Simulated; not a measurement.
The calculation used DFT PBE, scalar-relativistic, plane waves, PAW, and for the lanthanide a 4f-in-core norm-conserving potential. Settings: cutoff 630 eV, Γ-centred meshes spaced at most about 0.3 Å⁻¹, and about 0.25 Å⁻¹ or finer for metals (2π included), Gaussian smearing. No spin polarisation.

Temperature and zero-point effects are left out.

Task: Which of these relaxed structures of DyAs₄Os is the lowest in energy?
A.

```
Dy As Os
1.0
     4.09288    0.00000    0.00000
     0.00000    4.09288    0.00000
     0.00000    0.00000    7.55222
Dy As Os
1 4 1
Cartesian
  0.0000 0.0000 0.0000
  2.0464 0.0000 5.3588
  0.0000 2.0464 2.1935
  2.0464 0.0000 2.1935
  0.0000 2.0464 5.3588
  2.0464 2.0464 3.7761
```

B.

```
Dy As Os
1.0
    -2.37118    2.37118    5.47934
     2.37118   -2.37118    5.47934
     2.37118    2.37118   -5.47934
Dy As Os
1 4 1
Direct
  0.50000 0.50000 0.00000
  0.86523 0.36523 0.50000
  0.63477 0.13477 0.50000
  0.13477 0.63477 0.50000
  0.36523 0.86523 0.50000
  0.00000 0.00000 0.00000
```

Result: A. The other, B, lies 215 meV/atom higher. Forms: A P4/mmm; B I4/mmm. Counting As atoms around Dy and Os (those within 1.25 times the shortest such distance or 1.15 times the sum of covalent radii, 1.27 where that leaves under three): A has Dy 8, Os 8; B has Dy 8, Os 8. B holds As–As pairs (shortest 2.53 Å); in A the shortest As–As distance is 2.89 Å, near bonding range too. Both come from invented guesses.

Spin–orbit coupling, which can matter for Os, is left out. Cells relaxed within their symmetry can be saddle points. Some candidate types were left out of the draw beforehand, so a known form may be missing.

The lanthanide is trivalent by construction, without f bands, f moments or other valences.
